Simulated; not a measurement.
**Two states of InNi2Ge4Ru4**

```
CELL_PARAMETERS angstrom
7.23688 0.00000 0.00000
1.95189 6.04524 0.00000
0.00000 0.00000 11.77299
ATOMIC_POSITIONS crystal
Ru 0.66934 0.41739 0.28661
Ru 0.16639 0.63261 0.03797
Ru 0.56723 0.96851 0.26006
Ru 0.26663 0.04761 0.04647
In 0.89041 0.03871 0.16712
Ge 0.29586 0.77137 0.21850
Ge 0.55196 0.27268 0.10352
Ge 0.04517 0.36940 0.16958
Ge 0.78869 0.67301 0.15148
Ni 0.32491 0.40837 0.23756
Ni 0.51596 0.66338 0.08637
```

Method: r2SCAN; PAW, plane waves to 500 eV, 3×3×1 (shifted by 0.5, 0, 0 steps) mesh, fermi-dirac occupations (width 0.0131 eV), atoms fixed.

State A: Ru1 up, Ru2 up, Ru3 up, Ru4 up (collinear spin). State B: Ru1 up, Ru2 down, Ru3 up, Ru4 down (collinear spin).

**Question.** Which state is lower, and how do they differ?

**Answer.** State A is lower by 13.4 meV an atom at zero smearing.

```json
{"state": "A", "free energy (meV/atom)": "0.0", "largest moment in a small sphere (μB)": "1.85", "net moment (μB/cell)": "7.26", "gap on mesh (eV)": "metal", "pressure (GPa)": "-1.5", "largest force (eV/Å)": "2.26"}
{"state": "B", "free energy (meV/atom)": "13.4", "largest moment in a small sphere (μB)": "1.67", "net moment (μB/cell)": "0.77", "gap on mesh (eV)": "metal", "pressure (GPa)": "-1.3", "largest force (eV/Å)": "2.41"}
```

Origin: a slab in vacuum, so it need not be a known compound. Caveats: the exchange-correlation potential is rough where the density is thin; the k mesh is coarse if the cell is a metal; atoms or cell far from equilibrium; stress is the mean over slab and vacuum.

Run times: of two timed runs behind this (inputs of 11 atoms), the shorter took 5.1 min of wall time and the longer 6.8 min, on 2 threads (processor not recorded). The program was a development build.
